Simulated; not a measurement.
A plane-wave DFT run (scalar-relativistic PAW potentials unless the input names others): input and command.

```yaml
crystal:
  lattice:
    - [0.0, 3.8621529154, 3.8621529154]
    - [3.8621529154, 0.0, 3.8621529154]
    - [3.8621529154, 3.8621529154, 0.0]
  atoms:
    - { symbol: Ca, position: [0.0, 0.0, 0.0] }
    - { symbol: Sb, position: [0.5, 0.5, 0.5] }
    - { symbol: Sb, position: [0.25, 0.25, 0.25] }
    - { symbol: Sb, position: [0.75, 0.75, 0.75] }
basis:
  ecutwfc: 420
kpoints:
  mp_grid: { grid: [1, 1, 1] }
hamiltonian:
  xc: pbe
scf:
  occupations: { method: gaussian, width: 0.1 }
  max_iter: 100
output:
  forces: true
  eigenvalues: true
  stress: true
```

```bash
dft run input.yaml --threads 1 --pin off --max-ram 2560MiB --backend cpu --events-out ev --progress --plain --runs-dir out
```

Abridged log:
```
Pseudopotentials: kind: paw
Pseudopotential: Ca, paw, valence charge 10, recommended cutoff 420 eV (normal)
Pseudopotential: Sb, paw, valence charge 15, recommended cutoff 420 eV (normal)
Functional definition: PBE
Crystal: 4 atoms, lattice volume = 115.217 Å³
Basis set: ecut = 420 eV, 2229 PW (Γ), exchange–correlation on 80×80×80 points (8 copies of the dense FFT grid, shifted against one another)
Bands: 33, of which v1, the nominal top of the filled ones, is band 28 counted from 1 (27 counted from 0)
Symmetry: 48 space group operations
Space group: Fm-3m (ITA 225), of the structure as read, at distance tolerance 4.9e-5 Å
k-points: 1
Initial density: superposition of atomic densities (neutral atoms: chi_scale 0, normalization atom), corrected by the library's trained network
Initial wavefunctions: pseudopotential atomic-orbital guess
Functional: x = pbe(κ = 0.804, μ = 0.21951497), c = pbe(β = 0.06672455)
SCF iter   1: F=—  HF=-21270.858221 eV  |F-HF|=—  |Δ(HF+E_count)|=         —  Δρ=2.17e-2  dr2=1.87e0  ethr=1.77e-3  ⟨swp⟩=11.0  Hψ=160  notcnv=0
SCF iter   2: F=—  HF=-21270.452958 eV  |F-HF|=—  |Δ(HF+E_count)|=   4.05e-1  Δρ=1.26e-2  dr2=6.25e-1  ethr=1.77e-3  ⟨swp⟩=2.0  Hψ=52  notcnv=0  defer=1
SCF iter   3: F=—  HF=-21270.271999 eV  |F-HF|=—  |Δ(HF+E_count)|=   1.81e-1  Δρ=3.19e-3  dr2=2.15e-2  ethr=1.14e-3  ⟨swp⟩=2.0  Hψ=43  notcnv=0  defer=1
SCF iter   4: F=—  HF=-21270.270958 eV  |F-HF|=—  |Δ(HF+E_count)|=   1.04e-3  Δρ=9.66e-4  dr2=1.78e-3  ethr=3.90e-5  ⟨swp⟩=2.0  Hψ=58  notcnv=0  defer=1
SCF iter   5: F=—  HF=-21270.271232 eV  |F-HF|=—  |Δ(HF+E_count)|=   2.74e-4  Δρ=2.14e-4  dr2=5.11e-5  ethr=3.23e-6  ⟨swp⟩=2.0  Hψ=49  notcnv=0  defer=1
SCF iter   6: F=—  HF=-21270.271312 eV  |F-HF|=—  |Δ(HF+E_count)|=   7.94e-5  Δρ=5.49e-5  dr2=4.57e-6  ethr=9.29e-8  ⟨swp⟩=2.0  Hψ=41  notcnv=0  defer=1
SCF iter   7: F=—  HF=-21270.271315 eV  |F-HF|=—  |Δ(HF+E_count)|=   3.44e-6  Δρ=1.54e-5  dr2=4.83e-7  ethr=8.30e-9  ⟨swp⟩=2.0  Hψ=41  notcnv=0  defer=1
SCF iter   8: F=-21270.271315 eV  HF=-21270.271315 eV  |F-HF|=1.63e-9  |Δ(HF+E_count)|=   1.24e-7  Δρ=3.26e-6  dr2=1.46e-8  ethr=1.82e-10  ⟨swp⟩=11.0  Hψ=151  notcnv=0
SCF 1 converged in 8 iterations: F = -21270.271315 eV  dr2 = 1.46e-8
SCF converged after 8 iterations
Free energy (F): -21270.271315 eV
Harris-Foulkes:  -21270.271315 eV  (|F-HF|=1.63e-9)
Internal energy: -21270.165313 eV  (E = F + TS)
E sigma→0 (E₀):  -21270.218314 eV
Entropy (-TS):   -0.106003 eV (-26.501 meV/atom)
Fermi energy:    8.382673 eV
--- Forces (eV/Å), atoms counted from 1 ---
  atom   1  Ca     0.00000000     0.00000000     0.00000000
  atom   2  Sb     0.00000000     0.00000000     0.00000000
  atom   3  Sb     0.00000000     0.00000000     0.00000000
  atom   4  Sb     0.00000000     0.00000000     0.00000000
--- Stress (GPa, compression-positive) ---
       -1.567384       0.000000       0.000000
        0.000000      -1.567384       0.000000
        0.000000       0.000000      -1.567384
  P = ⅓ Tr σ = -1.5674 GPa (-15.674 kbar)
```

Question: What should be changed?

Answer: The fault is one k-point for a small cell (kpoints.mp_grid.grid: [10, 10, 10] → [1, 1, 1], the first being the value of the sound run). Setting it back cures it. The run converged all the same, with an energy at zero smearing 221 meV/atom above the reference's, pressure -1.57 GPa, largest force 0.000 eV/Å, no gap on the mesh, so convergence alone doesn't show that an input is right. A reference run on usual settings, whose relaxation ended at this geometry, converged, and the end of its own relaxation has pressure 0.00 GPa, largest force 0.000 eV/Å, no gap on the mesh.

The run took 0.8 s on 1 thread of Arm Neoverse V2, on a shared host, peak memory 0.3 GiB.